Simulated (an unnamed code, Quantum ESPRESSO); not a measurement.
# Mode couplings of BeCo in the Bh ordering in a second program

Aim: mode couplings and λ of BeCo in the Bh ordering by double-delta sums in Quantum ESPRESSO. The first relaxation steps of the session are not shown, so no cell shown is the starting entry, unless a step says so.

Program: the unnamed code and Quantum ESPRESSO 7.5. Level of theory: DFT PBE, scalar-relativistic, plane waves, PAW, in the first sound run; inputs show where later runs differ. Results are calculated unless marked as measured.

Report form: the programs' logs are mostly left out.

The structure was built from a prototype and need not be the compound's stable phase.

**1. The cell after earlier relaxation steps**

It takes space group P-6m2 (No. 187, hexagonal). Conventional cell: a = 2.441 Å, b = 2.441 Å, c = 3.525 Å, α = 90.00°, β = 90.00°, γ = 120.00°. Nearest to Be lie 6 Co at 2.26 Å and 6 Be at 2.44 Å. Nearest to Co lie 6 Be at 2.26 Å and 6 Co at 2.44 Å. Farther neighbours are not listed.

**2. Relaxing tightly for phonons**

Residual forces and stress shift phonon frequencies, so the cell is relaxed again, with tight thresholds and the mesh and smearing of this input. Earlier relaxation steps are not shown.

The input, input.yaml:

```yaml
crystal:
  lattice:
    - [2.440619312, 2.9505e-06, 0.0]
    - [-1.2203122113, 2.1136368499, 0.0]
    - [0.0, 0.0, 3.5252629504]
  atoms:
    - { symbol: Be, position: [0.3333333333, 0.6666666667, 0.25] }
    - { symbol: Co, position: [0.6666666667, 0.3333333333, 0.75], spin: 0.18 }
kpoints:
  mp_grid: { grid: [15, 15, 8] }
hamiltonian:
  xc: pbe
scf:
  occupations: { method: gaussian, width: 0.15 }
output:
  forces: true
  stress: true
  eigenvalues: true
  populations: true
magnetization:
  spin_polarized: true
relax:
  adjacent_minimum: "off"
  f_tol: 0.001
  max_steps: 60
  cell: { stress_tol: 0.01 }
```

Command:

```bash
dft run input.yaml --threads 4 --pin off --max-ram 8192MiB --backend cpu --events-out ev --progress --plain --runs-dir out
```

Run time: 7.1 s. Hardware: 4 threads of Arm Neoverse V1, shared host; peak memory 0.38 GiB.

Little changed from the start: no atom moved by 0.005 Å and no cell edge by 0.1 %.

This step gave:

- magnetization: 0.05887 μB
- absolute magnetization: 0.07308 μB
- site moments: -0.003180, 0.06545 μB
- pressure: 0.001906 GPa
- volume per atom: 9.093 Å³
- metallic on mesh: yes
- gap on the k-mesh: 0 eV

The largest force is now zero by symmetry and the largest stress component 0.0050 GPa.

**3. Second program, ground state**

ph.x needs a tightly converged ground state on the same k mesh; the cell is that of the step before.

This step: DFT PBE, scalar-relativistic, plane waves, GBRV ultrasoft pseudopotentials (Quantum ESPRESSO 7.5).

The input, pw.in:

```
 &control
    calculation='scf',
    prefix='x',
    outdir='./tmp',
    pseudo_dir='./pseudo',
    tprnfor=.true.,
    tstress=.true.,
 /
 &system
    ibrav=0,
    nat=2,
    ntyp=2,
    ecutwfc=52.0,
    ecutrho=416.0,
    occupations='smearing',
    smearing='fd',
    degauss=0.00734986,
    nbnd=20,
    nspin=2,
    starting_magnetization(1)=-0.003,
    starting_magnetization(2)=0.008,
 /
 &electrons
    conv_thr=1.0d-11,
    mixing_beta=0.5,
 /
ATOMIC_SPECIES
 Be      9.0122  Be.upf
 Co     58.9332  Co.upf
CELL_PARAMETERS angstrom
     2.440619312    0.000002951    0.000000000
    -1.220312211    2.113636850    0.000000000
     0.000000000    0.000000000    3.525262950
ATOMIC_POSITIONS crystal
 Be     0.333333333   0.666666667   0.250000000
 Co     0.666666667   0.333333333   0.750000000
K_POINTS automatic
 10 10 6 0 0 0
```

Command:

```bash
OMP_NUM_THREADS=1 mpirun -n 4 pw.x -nk 4 -in pw.in > pw.x.log
```

Numbers from this step:

- pressure: -0.4500 GPa

With these potentials, mesh and smearing the cell is at -0.45 GPa.

**4. Phonons and couplings with ph.x: Fermi–Dirac smearing of 0.1 eV**

ph.x gives each mode's frequency and linewidth; λ of a mode follows from Gaussian double-delta sums over the k mesh, here at four widths.

The input, ph.in:

```
phonons and couplings
 &inputph
    prefix='x',
    outdir='./tmp',
    tr2_ph=1.0d-15,
    fildyn='x.dyn',
    fildvscf='dvscf',
    ldisp=.true.,
    nq1=2,
    nq2=2,
    nq3=2,
    electron_phonon='simple',
    el_ph_ngauss=0,
    el_ph_sigma=0.00734986,
    el_ph_nsigma=4,
    alpha_mix(1)=0.5,
    amass(1)=9.0122,
    amass(2)=58.9332,
 /
```

Command:

```bash
OMP_NUM_THREADS=1 mpirun -n 4 ph.x -nk 4 -in ph.in > ph.x.log
```

Numbers from this step:

```
highest frequency, solved or plainly interpolated : 591.1 cm⁻¹
omega log against width                           : 21.16, 22.44, 24.53, 26.02 meV, at widths 0.1 to 0.4 eV
```

As ph.x prints them, no sum rule imposed; at the zone centre the sum is no linewidth. Double-delta sums:

| q1 | q2 | q3 | star | mode | omega (meV) | lambda_q, sigma 0.1 eV | lambda_q, sigma 0.2 eV | lambda_q, sigma 0.3 eV | lambda_q, sigma 0.4 eV | half width at sigma 0.2 (meV) |
| --- | --- | --- | --- | --- | --- | --- | --- | --- | --- | --- |
| 0 | 0 | 0 | 1 | 1 | 0.6553 | 0 | 0 | 0 | 0 | 4.14e-5 |
| 0 | 0 | 0 | 1 | 2 | 0.6553 | 0 | 0 | 0 | 0 | 4.14e-5 |
| 0 | 0 | 0 | 1 | 3 | 1.68 | 0 | 0 | 0 | 0 | 0 |
| 0 | 0 | 0 | 1 | 4 | 40.82 | 0.2404 | 0.0851 | 0.0486 | 0.0334 | 0.2625 |
| 0 | 0 | 0 | 1 | 5 | 40.82 | 0.2404 | 0.0851 | 0.0486 | 0.0334 | 0.2625 |
| 0 | 0 | 0 | 1 | 6 | 69.56 | 0 | 5.00e-4 | 0.004 | 0.0094 | 0.004136 |
| 0 | 0 | 0.5 | 1 | 1 | 16.46 | 0.0397 | 0.0182 | 0.0135 | 0.0135 | 0.009098 |
| 0 | 0 | 0.5 | 1 | 2 | 16.46 | 0.0397 | 0.0182 | 0.0135 | 0.0135 | 0.009098 |
| 0 | 0 | 0.5 | 1 | 3 | 28.51 | 0.0043 | 0.0021 | 0.0043 | 0.0075 | 0.003184 |
| 0 | 0 | 0.5 | 1 | 4 | 38.52 | 0.0082 | 0.0061 | 0.0055 | 0.0059 | 0.01667 |
| 0 | 0 | 0.5 | 1 | 5 | 38.52 | 0.0082 | 0.0061 | 0.0055 | 0.0059 | 0.01667 |
| 0 | 0 | 0.5 | 1 | 6 | 73.29 | 0.142 | 0.0749 | 0.0508 | 0.0436 | 0.7448 |
| 0 | 0.5 | 0 | 3 | 1 | 16.38 | 3.695 | 0.8885 | 0.4184 | 0.3158 | 0.4411 |
| 0 | 0.5 | 0 | 3 | 2 | 27.11 | 0.002 | 0.0077 | 0.0151 | 0.0239 | 0.01046 |
| 0 | 0.5 | 0 | 3 | 3 | 35.28 | 0.1486 | 0.0602 | 0.0798 | 0.1053 | 0.1388 |
| 0 | 0.5 | 0 | 3 | 4 | 45.64 | 0.1264 | 0.032 | 0.0173 | 0.015 | 0.1235 |
| 0 | 0.5 | 0 | 3 | 5 | 56.37 | 0.6907 | 0.1698 | 0.0914 | 0.0803 | 0.9987 |
| 0 | 0.5 | 0 | 3 | 6 | 70.8 | 0.0027 | 0.0019 | 0.0026 | 0.0038 | 0.01754 |
| 0 | 0.5 | 0.5 | 3 | 1 | 24.09 | 0.0047 | 0.0125 | 0.0233 | 0.0329 | 0.0134 |
| 0 | 0.5 | 0.5 | 3 | 2 | 28.7 | 0.0084 | 0.0094 | 0.01 | 0.0143 | 0.01435 |
| 0 | 0.5 | 0.5 | 3 | 3 | 29.35 | 0.0961 | 0.1256 | 0.1309 | 0.1417 | 0.2003 |
| 0 | 0.5 | 0.5 | 3 | 4 | 47.92 | 3.00e-4 | 4.00e-4 | 0.0012 | 0.0021 | 0.001737 |
| 0 | 0.5 | 0.5 | 3 | 5 | 56.42 | 2.00e-4 | 6.00e-4 | 0.0026 | 0.004 | 0.003763 |
| 0 | 0.5 | 0.5 | 3 | 6 | 71.07 | 0.0017 | 0.0033 | 0.0043 | 0.0057 | 0.03106 |

Mean over the q mesh without its centre; few wavevectors enter, so none of the widths can be taken as converged. Coupling constant λ, lambda against Gaussian width:

| Gaussian width (eV) | coupling constant λ, lambda |
| --- | --- |
| 0.100 | 2.08 |
| 0.200 | 0.580 |
| 0.300 | 0.355 |
| 0.400 | 0.332 |

λ runs from 2.08 at 0.1 eV to 0.332 at 0.4 eV.

**5. Second program, ground state**

Edit pw.in of step 3 so:

```diff
@@ -12,4 +12,4 @@
     ntyp=2,
-    ecutwfc=52.0,
-    ecutrho=416.0,
+    ecutwfc=25.0,
+    ecutrho=200.0,
     occupations='smearing',
```

Command:

```bash
OMP_NUM_THREADS=1 mpirun -n 4 pw.x -nk 4 -in pw.in > pw.x.log
```

This step gave:

| Property | Result |
| --- | --- |
| pressure | -250.9 GPa |

With these potentials, mesh and smearing the cell is at -251 GPa; at this low cutoff most of that is Pulay stress.

**6. Second program, linear response: Fermi–Dirac smearing of 0.1 eV**

ph.in is that of step 4.

Command:

```bash
OMP_NUM_THREADS=1 mpirun -n 4 ph.x -nk 4 -in ph.in > ph.x.log
```

Numbers from this step:

| Property | Result |
| --- | --- |
| highest frequency, solved or plainly interpolated | 612.8 cm⁻¹ |
| omega log against width | 28.66, 29.14, 30.45, 31.3 meV, at widths 0.1 to 0.4 eV |

As ph.x prints them, no sum rule imposed; at the zone centre the sum is no linewidth. Double-delta sums:

| q1 | q2 | q3 | star | mode | omega (meV) | lambda_q, sigma 0.1 eV | lambda_q, sigma 0.2 eV | lambda_q, sigma 0.3 eV | lambda_q, sigma 0.4 eV | half width at sigma 0.2 (meV) |
| --- | --- | --- | --- | --- | --- | --- | --- | --- | --- | --- |
| 0 | 0 | 0 | 1 | 1 | 1.764 | 0 | 0 | 0 | 0 | 4.14e-5 |
| 0 | 0 | 0 | 1 | 2 | 1.764 | 0 | 0 | 0 | 0 | 4.14e-5 |
| 0 | 0 | 0 | 1 | 3 | 5.64 | 0 | 1.00e-4 | 0.0032 | 0.0101 | 0 |
| 0 | 0 | 0 | 1 | 4 | 41.67 | 0.239 | 0.0779 | 0.0466 | 0.0326 | 0.242 |
| 0 | 0 | 0 | 1 | 5 | 41.67 | 0.239 | 0.0779 | 0.0466 | 0.0326 | 0.242 |
| 0 | 0 | 0 | 1 | 6 | 72.64 | 1.00e-4 | 5.00e-4 | 0.0032 | 0.0077 | 0.004342 |
| 0 | 0 | 0.5 | 1 | 1 | 14.57 | 0.0467 | 0.0439 | 0.0383 | 0.0371 | 0.01667 |
| 0 | 0 | 0.5 | 1 | 2 | 14.57 | 0.0467 | 0.0439 | 0.0383 | 0.0371 | 0.01667 |
| 0 | 0 | 0.5 | 1 | 3 | 19.85 | 0.1009 | 0.0872 | 0.0672 | 0.0624 | 0.06146 |
| 0 | 0 | 0.5 | 1 | 4 | 39.32 | 0.0032 | 0.0045 | 0.0047 | 0.0052 | 0.01249 |
| 0 | 0 | 0.5 | 1 | 5 | 39.32 | 0.0032 | 0.0045 | 0.0047 | 0.0052 | 0.01249 |
| 0 | 0 | 0.5 | 1 | 6 | 75.98 | 0.0962 | 0.0648 | 0.0456 | 0.0396 | 0.6687 |
| 0 | 0.5 | 0 | 3 | 1 | 22.66 | 2.377 | 0.6326 | 0.2877 | 0.2027 | 0.581 |
| 0 | 0.5 | 0 | 3 | 2 | 23.04 | 0.0066 | 0.0151 | 0.025 | 0.038 | 0.01435 |
| 0 | 0.5 | 0 | 3 | 3 | 47.3 | 0.2273 | 0.0911 | 0.0798 | 0.0879 | 0.3644 |
| 0 | 0.5 | 0 | 3 | 4 | 48.46 | 0.0722 | 0.0212 | 0.0119 | 0.0103 | 0.089 |
| 0 | 0.5 | 0 | 3 | 5 | 58.3 | 0.5719 | 0.1574 | 0.0838 | 0.0702 | 0.9568 |
| 0 | 0.5 | 0 | 3 | 6 | 73.44 | 0.0032 | 0.0018 | 0.0023 | 0.0035 | 0.01745 |
| 0 | 0.5 | 0.5 | 3 | 1 | 19.5 | 0.0045 | 0.0258 | 0.0408 | 0.0556 | 0.01758 |
| 0 | 0.5 | 0.5 | 3 | 2 | 34.72 | 3.00e-4 | 0.0026 | 0.0046 | 0.0081 | 0.005583 |
| 0 | 0.5 | 0.5 | 3 | 3 | 43.74 | 0.0045 | 0.0365 | 0.0581 | 0.0698 | 0.125 |
| 0 | 0.5 | 0.5 | 3 | 4 | 48.95 | 2.00e-4 | 4.00e-4 | 0.001 | 0.0018 | 0.001861 |
| 0 | 0.5 | 0.5 | 3 | 5 | 57.06 | 1.00e-4 | 6.00e-4 | 0.0025 | 0.004 | 0.003722 |
| 0 | 0.5 | 0.5 | 3 | 6 | 74.84 | 1.00e-4 | 0.0014 | 0.0034 | 0.0052 | 0.0141 |

Mean over the q mesh without its centre; few wavevectors enter, so none of the widths can be taken as converged. Coupling constant λ, lambda against Gaussian width:

| Gaussian width (eV) | coupling constant λ, lambda |
| --- | --- |
| 0.100 | 1.44 |
| 0.200 | 0.458 |
| 0.300 | 0.286 |
| 0.400 | 0.265 |

The acoustic modes at the zone centre come out at up to 45 cm⁻¹, so the sum rule is broken and the other frequencies and the couplings of this run are in doubt.

**7. Resistivity: Fermi–Dirac smearing of 0.1 eV**

The cheapest meshes give a first estimate and the cost of a run.

This step: DFT PBE, scalar-relativistic, plane waves, PAW (unnamed code).

The input, input.yaml:

```yaml
crystal:
  lattice:
    - [2.440619312, 2.9506e-06, 0.0]
    - [-1.2203122113, 2.1136368499, 0.0]
    - [0.0, 0.0, 3.5252629504]
  atoms:
    - { symbol: Be, position: [0.3333333333, 0.6666666667, 0.25], spin: -0.01 }
    - { symbol: Co, position: [0.6666666667, 0.3333333333, 0.75], spin: 0.13 }
kpoints:
  mp_grid: { grid: [8, 8, 4] }
hamiltonian:
  xc: pbe
scf:
  occupations: { method: fermi_dirac, width: 0.1 }
output:
  eigenvalues: true
  populations: true
magnetization:
  spin_polarized: true
phonons:
  method: dfpt
  qmesh: [2, 2, 2]
  temperatures: { t_max: 1000, t_step: 50 }
  qpath:
    path:
      - [[0.0, 0.0, 0.0], [0.5, 0.0, 0.0], [0.33333333, 0.33333333, 0.0], [0.0, 0.0, 0.0], [0.0, 0.0, 0.5], [0.5, 0.0, 0.5], [0.33333333, 0.33333333, 0.5], [0.0, 0.0, 0.5]]
      - [[0.5, 0.0, 0.5], [0.5, 0.0, 0.0]]
      - [[0.33333333, 0.33333333, 0.5], [0.33333333, 0.33333333, 0.0]]
    npoints: 10
  electrical_resistivity:
    mesh: [12, 12, 8]
    temperatures: [20.0, 50.0, 77.0, 100.0, 150.0, 200.0, 300.0, 400.0, 600.0, 800.0]
  electron_occupations: "off"
```

Command:

```bash
dft run input.yaml --threads 4 --pin off --max-ram 8192MiB --backend cpu --events-out ev --progress --plain --runs-dir out
```

The job ended after 73 s (4 threads; peak memory 0.78 GiB; 4.5 min of CPU time).

Numbers from this step:

- zero point energy: 0.1192 eV/cell
- share of imaginary modes in the plain interpolation between solved wavevectors: 0
- highest frequency, solved or plainly interpolated: 585.6 cm⁻¹
- Debye temperature (second moment): 656 K
- resistivity at 300 K: 12.24 μΩ cm, mean of the axes
- resistivity times mean free path: 7.291, 7.291, 7.014 × 10⁻¹⁶ Ω m² (xx, yy, zz)
- coupling λ by branch: 0.0874, 0.0697, 0.109, 0.0128, 0.0214, 0.00732 (branches by rank of frequency)
- coupling constant λ, spin up: 0.3073
- coupling constant λ, spin down: 0.3073
- log mean phonon energy ħω_log, spin up: 25.76 meV
- log mean phonon energy ħω_log, spin down: 25.76 meV
- density of states at the Fermi level, spin up: 0.7292 states/eV a spin and cell
- density of states at the Fermi level, spin down: 0.7292 states/eV a spin and cell
- transport coupling constant λ_tr, spin up: 0.3908, 0.3908, 0.3599 (xx, yy, zz)
- transport coupling constant λ_tr, spin down: 0.3908, 0.3908, 0.3599 (xx, yy, zz)
- Drude plasma energy, spin up: 3.71, 3.71, 4.493 eV (xx, yy, zz)

Solved on the 2×2×2 mesh alone; all other wavevectors are interpolated. Phonon branches along the path, in cm⁻¹:

| point | branch 1 | branch 2 | branch 3 | branch 4 | branch 5 | branch 6 |
| --- | --- | --- | --- | --- | --- | --- |
| Γ | 0 | 0 | 0 | 330 | 330 | 562 |
| halfway | 84 | 154 | 199 | 345 | 384 | 568 |
| M | 114 | 219 | 283 | 362 | 431 | 574 |
| halfway | 162 | 225 | 276 | 372 | 425 | 574 |
| K | 202 | 233 | 269 | 381 | 420 | 575 |
| halfway | 118 | 173 | 210 | 356 | 391 | 570 |
| Γ | 0 | 0 | 0 | 330 | 330 | 562 |
| halfway | 90 | 90 | 163 | 321 | 321 | 573 |
| A | 131 | 131 | 228 | 310 | 310 | 586 |
| halfway | 187 | 191 | 197 | 349 | 394 | 578 |
| L | 187 | 230 | 230 | 384 | 453 | 574 |
| halfway | 182 | 214 | 254 | 400 | 451 | 573 |
| H | 178 | 210 | 266 | 419 | 446 | 572 |
| halfway | 190 | 192 | 211 | 363 | 407 | 577 |
| A | 131 | 131 | 228 | 310 | 310 | 586 |
| jump to L | 187 | 230 | 230 | 384 | 453 | 574 |
| halfway | 184 | 195 | 266 | 372 | 441 | 574 |
| M | 114 | 219 | 283 | 362 | 431 | 574 |
| jump to H | 178 | 210 | 266 | 419 | 446 | 572 |
| halfway | 202 | 236 | 242 | 418 | 419 | 573 |
| K | 202 | 233 | 269 | 381 | 420 | 575 |

One curve a spin channel. The Eliashberg function α²F by phonon energy:

| phonon energy (meV) | α²F up = α²F down | α²F tr up = α²F tr down |
| --- | --- | --- |
| 2.5 | 9.1e-5 | 0 |
| 5.0 | 0.00149 | 2.3e-4 |
| 7.5 | 0.00432 | 0.00129 |
| 10.0 | 0.00871 | 0.00437 |
| 12.5 | 0.0194 | 0.0149 |
| 15.0 | 0.0549 | 0.0481 |
| 17.5 | 0.0726 | 0.0661 |
| 20.0 | 0.0963 | 0.0976 |
| 22.5 | 0.207 | 0.270 |
| 25.0 | 0.132 | 0.178 |
| 27.5 | 0.196 | 0.280 |
| 30.0 | 0.224 | 0.313 |
| 32.5 | 0.255 | 0.430 |
| 35.0 | 0.0122 | 0.0206 |
| 37.5 | 0 | 0 |
| 40.0 | 0.00544 | 0.00704 |
| 42.5 | 0.0296 | 0.0288 |
| 45.0 | 0.0634 | 0.0638 |
| 47.5 | 0.0849 | 0.0622 |
| 50.0 | 0.0484 | 0.0549 |
| 52.5 | 0.120 | 0.146 |
| 55.0 | 0.00902 | 0.0145 |
| 57.5 | 0 | 0 |
| 60.0 | 0 | 0 |
| 62.5 | 0 | 0 |
| 65.0 | 0 | 0 |
| 67.5 | 0 | 0 |
| 70.0 | 0.0184 | 0.0162 |

Resistivity, by row:

| T (K) | ρ_xx (μΩ cm) | ρ_yy | ρ_zz | ρ by Ziman's lowest order, mean | ρ by relaxation times, mean | within 2 % of the coarser mesh |
| --- | --- | --- | --- | --- | --- | --- |
| 20 | 8.92e-4 | 8.92e-4 | 0.001821 | 0.003404 | 0.004026 | no |
| 50 | 0.133 | 0.133 | 0.1661 | 0.2789 | 0.187 | no |
| 77 | 0.7844 | 0.7844 | 0.737 | 1.186 | 0.8567 | no |
| 100 | 1.829 | 1.829 | 1.475 | 2.307 | 1.779 | no |
| 150 | 4.882 | 4.882 | 3.348 | 5.116 | 4.228 | no |
| 200 | 8.064 | 8.064 | 5.232 | 7.997 | 6.741 | no |
| 300 | 13.98 | 13.98 | 8.749 | 13.57 | 11.49 | no |
| 400 | 19.45 | 19.45 | 11.99 | 18.85 | 15.92 | no |
| 600 | 29.57 | 29.57 | 17.96 | 28.8 | 24.24 | no |
| 800 | 39.05 | 39.05 | 23.53 | 38.19 | 32.16 | no |

Some points of the scattering mesh along the symmetry lines, up to three branches each (those of largest λ), at most 39 rows; the frequencies are those of the scattering step, which can differ from the solved and plainly interpolated ones; single rows converge slowly. Mode couplings:

| q1 | q2 | q3 | branch | ħω (meV) | λ_q | half width (meV) |
| --- | --- | --- | --- | --- | --- | --- |
| 0.3333 | 0 | 0 | 1 | 12.47 | 0.273 | 0.0972 |
| 0.3333 | 0 | 0 | 3 | 30.3 | 0.193 | 0.406 |
| 0.3333 | 0 | 0 | 5 | 50.67 | 0.086 | 0.506 |
| 0.3333 | 0.3333 | 0 | 1 | 25.04 | 0.392 | 0.563 |
| 0.3333 | 0.3333 | 0 | 3 | 33.34 | 0.262 | 0.667 |
| 0.3333 | 0.3333 | 0 | 4 | 47.18 | 0.393 | 2.01 |
| 0 | 0 | 0.125 | 3 | 11.01 | 0.0422 | 0.0117 |
| 0 | 0 | 0.125 | 4 | 40.56 | 0.0156 | 0.0589 |
| 0 | 0 | 0.125 | 5 | 40.56 | 0.0156 | 0.0589 |
| 0.0833 | 0 | 0.5 | 1 | 17.35 | 0.0131 | 0.00907 |
| 0.0833 | 0 | 0.5 | 2 | 17.51 | 0.0768 | 0.0539 |
| 0.0833 | 0 | 0.5 | 6 | 72.47 | 0.0181 | 0.218 |
| 0.4167 | 0 | 0.5 | 1 | 23.29 | 0.0338 | 0.042 |
| 0.4167 | 0 | 0.5 | 2 | 27.86 | 0.00381 | 0.00677 |
| 0.4167 | 0 | 0.5 | 3 | 27.99 | 0.201 | 0.36 |
| 0.25 | 0.25 | 0.5 | 1 | 22.56 | 0.0272 | 0.0317 |
| 0.25 | 0.25 | 0.5 | 2 | 25.79 | 0.146 | 0.223 |
| 0.25 | 0.25 | 0.5 | 3 | 31.21 | 0.0895 | 0.2 |
| 0.5 | 0 | 0.375 | 1 | 23.15 | 0.0361 | 0.0443 |
| 0.5 | 0 | 0.375 | 3 | 30.16 | 0.0977 | 0.204 |
| 0.5 | 0 | 0.375 | 6 | 71.16 | 0.00268 | 0.0311 |
| 0.3333 | 0.3333 | 0.5 | 1 | 22.11 | 0.0378 | 0.0423 |
| 0.3333 | 0.3333 | 0.5 | 2 | 26.06 | 0.336 | 0.523 |
| 0.3333 | 0.3333 | 0.5 | 3 | 33.05 | 0.268 | 0.671 |
| 0.3333 | 0.3333 | 0 | 1 | 25.04 | 0.392 | 0.563 |
| 0.3333 | 0.3333 | 0 | 3 | 33.34 | 0.262 | 0.667 |
| 0.3333 | 0.3333 | 0 | 4 | 47.18 | 0.393 | 2.01 |

(Part 1 of 2 ends here.)

[Logs are printed without paths, hosts, clocks, repeated set-up lines and the standing remarks that a program may print on its own settings, such as how far it seeks lower states.]

[Hosts, paths, dates, database ids (printed as entryN), source tags and the programs' standing remarks are cut or masked in the printed files.]
